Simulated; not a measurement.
## Charge transition levels of F started on a N site in wurtzite AlN

Supercell of 96 atoms (a = 9.341 Å, b = 10.787 Å, c = 9.967 Å, α = 90.00°, β = 90.00°, γ = 90.00°), the single k point (¼, ¼, ¼) without its symmetry partners, the program with PAW and plane waves, without spin–orbit coupling. Each charge state was relaxed with PBEsol; other functionals are single points on PBEsol atoms; where several starts ran, each row takes the lowest. The valence top and gap of the host come from its small cell on a dense mesh, with the band extrema sought between the mesh points, lined up by the mean potential. Energies hold the monopole and alignment terms (assumed dielectric constant 8.5) and put the Fermi level at the host's valence top.

PBEsol (host gap 4.09 eV):

| charge | energy less that of q = +2 (eV) | moment (μB) | nearest atoms to the placed atom or the middle of the vacant sites (Å) |
| --- | --- | --- | --- |
| +2 | 0.000 | 0 (no spin) | Al 2.05, Al 2.05, Al 2.06, Al 2.56 |
| +1 | 2.830 | 1.0 | Al 1.93, Al 1.96, Al 2.01, Al 2.68 |
| 0 | 5.340 | 0 (no spin) | Al 1.81, Al 2.02, Al 2.05, N 2.53 |
| −1* | 9.751 | 1.0 | Al 1.79, Al 2.08, Al 2.09, N 2.50 |

**Question.** Where do the PBEsol transition levels lie? A level (q/q′) is [E(q′) − E(q)]/(q − q′).

**Answer.** Among the charges computed, from the valence top: (+2/0) at 2.67 eV; (0/−1) at 4.41 eV (with a starred state), above the gap. The state +1 is never the lowest among those computed.

**Question.** With a host gap of 5.54 eV, estimate where HSE06 puts the levels of the charges +2, +1, 0, −1.

**Answer.** Among the charges computed, from the valence top: (+2/0) at 3.62 eV; (0/−1) at 5.36 eV. The state +1 is never the lowest among those computed.

HSE06 (host gap 5.54 eV):

```
charge  energy less that of q = +2 (eV)  moment (μB)  nearest atoms to the placed atom or the middle of the vacant sites (Å)
    +2                            0.000  0 (no spin)                                      Al 2.05, Al 2.05, Al 2.06, Al 2.56
    +1                            3.763          1.0                                      Al 1.93, Al 1.96, Al 2.01, Al 2.68
     0                            7.237  0 (no spin)                                       Al 1.81, Al 2.02, Al 2.05, N 2.53
    −1                           12.597          1.0                                       Al 1.79, Al 2.08, Al 2.09, N 2.50
```

r²SCAN (host gap 4.82 eV):

```csv
charge,energy less that of q = +2 (eV),moment (μB),nearest atoms to the placed atom or the middle of the vacant sites (Å)
+2,0.000,0 (no spin),"Al 2.05, Al 2.05, Al 2.06, Al 2.56"
+1,3.170,1.0,"Al 1.93, Al 1.96, Al 2.01, Al 2.68"
0,6.142,0 (no spin),"Al 1.81, Al 2.02, Al 2.05, N 2.53"
−1,10.888,1.0,"Al 1.79, Al 2.08, Al 2.09, N 2.50"
```

**Question.** Where do the r²SCAN transition levels lie? A level (q/q′) is [E(q′) − E(q)]/(q − q′).

**Answer.** Among the charges computed, from the valence top: (+2/0) at 3.07 eV; (0/−1) at 4.75 eV. The state +1 is never the lowest among those computed.

**Question.** By HSE06 the formation energies against the elements at the valence top are -5.29 eV (q = +2), -1.53 eV (q = +1), 1.94 eV (q = 0), 7.30 eV (q = −1). Which of these states is stable with the Fermi level 4.16 eV above the valence top?

**Answer.** E(q) + q·E_F gives 3.03 eV (q = +2), 2.63 eV (q = +1), 1.94 eV (q = 0), 3.14 eV (q = −1), so q = 0.

* the charge sits partly or wholly in a band of the host, so this cell can't place a level with this state, and a match or miss with it says little.

A level within a few tenths of an eV of an edge may be shallow, or near the edge only because that functional's gap is too small. A cell of this size at one k point can't place a shallow carrier.

Semilocal functionals tend to spread a hole or an electron that a hybrid traps, and a hybrid on PBEsol atoms lacks the distortion that traps it.

Each state relaxed from few starts and may have missed a lower structure; the structure can change with the charge, also beyond the atoms listed.

By PBEsol the host's top filled band at this k point lies 0.20 eV below the valence top and its lowest empty band 0.77 eV above the conduction edge. A charge in those bands shifts the levels by as much, and the point-charge term doesn't apply to it.

A level outside the gap means that one of its two charge states isn't stable for a Fermi level in the gap, in this cell.

Fluorine on the nitrogen site acts as a deep, negative-U double donor: all three functionals place (+2/0) in the upper half of the gap, well below the conduction edge, and skip +1. Fluoride needs two fewer electrons than nitride to close its shell, so +2 is the ionic reference and the neutral state holds two extra electrons. As these are added, the shortest Al–F distance falls from 2.05 to 1.81 Å, a normal bond, while the other listed Al contacts remain long and weak. This suggests that fluorine moves off centre towards one Al and leaves the electrons in Al-derived orbitals, with the relaxation energy outweighing their mutual repulsion.

Among the states computed, the defect would therefore compensate holes in p-type material but be a poor source of free electrons. An acceptor state isn't established. Spin pairing in the neutral state is imposed rather than found, but a lower open-shell solution there would only strengthen the negative-U ordering.

Cost: 23 of the runs behind this took 0.7 s to 5.6 min of wall time each (median 16 s), on 4 to 8 threads of AMD EPYC 7R13 or Arm Neoverse V2 (where recorded), plus one NVIDIA GB300 or H100 GPU for 17 of the runs. For example: PBEsol single point (3 runs), 0.7 to 31 s each on 7 to 8 threads, plus one NVIDIA GB300 GPU for one of the runs; r2SCAN single point (8 runs), 0.7 to 46 s each on 4 to 8 threads, plus one NVIDIA GB300 or H100 GPU for 6 of the runs; PBEsol relaxation (3 runs, 96 atoms), 16 to 45 s each on one NVIDIA H100 GPU, with 4 threads; HSE06 single point (8 runs), 4.6 s to 5.6 min each on 4 to 8 threads, plus one NVIDIA GB300 or H100 GPU for 6 of the runs. The times give a sense of scale, and aren't a controlled comparison. Some machines were shared, so the times are rough. The program was a development build.
